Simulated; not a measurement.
Trial structures of PrWCl2: starts and ends

Theory: DFT PBE, scalar-relativistic, plane waves, PAW, and for the lanthanide a 4f-in-core norm-conserving potential. Settings: cutoff 660 eV, Γ-centred meshes spaced at most about 0.3 Å⁻¹, and about 0.25 Å⁻¹ or finer for metals (2π included), Gaussian smearing. Collinear spin in cells that started with moments and kept them past the coarse steps, no spin elsewhere.

Each guess was relaxed in cell and atoms at zero pressure, within the symmetry of its start. Temperature and zero-point effects are left out. Coordination counts Cl atoms around Pr and W (those within 1.25 times the shortest such distance or 1.15 times the sum of covalent radii, 1.27 where that leaves under three; the shortest distance is added where it exceeds 1.18 times the sum of covalent radii).

| guess | made from | start group | V start (Å³/atom) | end group | V end (Å³/atom) | coordination at the end | gap on mesh (eV) | largest moment (μB) | E over the lowest end (meV/atom) |
| --- | --- | --- | --- | --- | --- | --- | --- | --- | --- |
| 1 | SrFeO2 type | P4/mmm | 24.2 | P4/mmm | 20.0 | Pr 8, W 4 | 0 | - | 0 |
| 2 | random cell | P4/mmm | 28.6 | P4/mmm | 24.0 | Pr 4, W 4 | 0 | 1.9 | 183 |
| 3 | random cell | P6/mmm | 31.3 | P6/mmm | 36.9 | Pr 6, W 12 from 4.4 Å | 0 | 3.6 | 310 |
| 4 | CrCoPt2 type | P4/mmm | 26.9 | ? | ? | ? | ? | ? | ? |
| 5 | random cell | P6/mmm | 31.6 | P6/mmm | 26.3 | Pr 12 from 3.9 Å, W 6 | 0 | - | 568 |

Guess 4 as it starts:

```cif
data_structure
_symmetry_space_group_name_H-M 'P4/mmm'
_symmetry_Int_Tables_number 123
_cell_length_a 4.8269
_cell_length_b 4.8269
_cell_length_c 4.6112
_cell_angle_alpha 90.000
_cell_angle_beta 90.000
_cell_angle_gamma 90.000
_cell_volume 107.43
loop_
_atom_site_label
_atom_site_type_symbol
_atom_site_symmetry_multiplicity
_atom_site_Wyckoff_symbol
_atom_site_fract_x
_atom_site_fract_y
_atom_site_fract_z
_atom_site_occupancy
Pr1 Pr 1 a 0.00000 0.00000 0.00000 1
W1 W 1 c 0.50000 0.50000 0.00000 1
Cl1 Cl 2 e 0.50000 0.00000 0.50000 1
```

Task: Fill in the missing row: what does this guess relax into, and where does it rank?

Result: It ends in space group P4/mmm (No. 123), with a = 4.524 Å, c = 4.226 Å, 21.6 Å³/atom and no gap, with moments up to 2.2 μB. It lies 172 meV/atom over the lowest end, above guess 1 and below guess 2. Counting Cl atoms around Pr and W, this end has Pr 8, W 8 and the lowest (guess 1) has Pr 8, W 4.

Space group P4/mmm (No. 123). a = 4.524 Å, b = 4.524 Å, c = 4.226 Å, α = 90.00°, β = 90.00°, γ = 90.00°
| atom | site | symmetry | x | y | z |
| --- | --- | --- | --- | --- | --- |
| Pr | 1a | 4/mmm | 0.0000 | 0.0000 | 0.0000 |
| W | 1c | 4/mmm | 0.5000 | 0.5000 | 0.0000 |
| Cl | 2e | mmm. | 0.5000 | 0.0000 | 0.5000 |

Energies over the elements count from the elements' standard structures at the same level (Cl₂ as a molecule), with no fitted energy shifts.

Task: Is the lowest end bound against the elements?

Result: No: its formation energy is +0.04 eV/atom. The separate elements lie lower, so it is unstable against them.

The k mesh leaves some 4 meV/atom of noise in the energy of each metallic cell. Spin–orbit coupling, which can matter for W, is left out. In P4/mmm at 20.0 Å³/atom, P6/mmm at 26.3 Å³/atom an odd number of valence electrons (the lanthanide is held trivalent, its 4f shell in the core) allows no gap without spin; another valence of the lanthanide, a larger cell or a magnetic state could open one. A magnetic state wasn't ruled out in cells without spin, among them P4/mmm at 20.0 Å³/atom, P6/mmm at 26.3 Å³/atom. Another magnetic order may lie lower. Cells relaxed within their symmetry can be saddle points. A lower structure may well exist outside this small set. Some candidate types were left out of the draw beforehand, so a known form may be missing.

The lanthanide is trivalent by construction, without f bands, f moments or other valences. The reference runs of the other elements, and any phases without the lanthanide, used 420 eV, which shifts energies against them by under 10 meV/atom. The lanthanide's reference is the lowest of its hcp, dhcp and fcc cells.

Cost: 5 of the runs behind this (PBE cell relaxation; inputs of 4 atoms) needed 4.5 to 18 min of wall time each (median 7.8 min), on one thread of Intel Xeon at 2.5 GHz (Skylake/Cascade Lake). Launch command: `dft run input.yaml --threads 1 --pin off --max-ram 2560MiB --backend cpu --events-out ev --progress --plain --runs-dir out`. The hosts were shared with other jobs. The program was a development build.
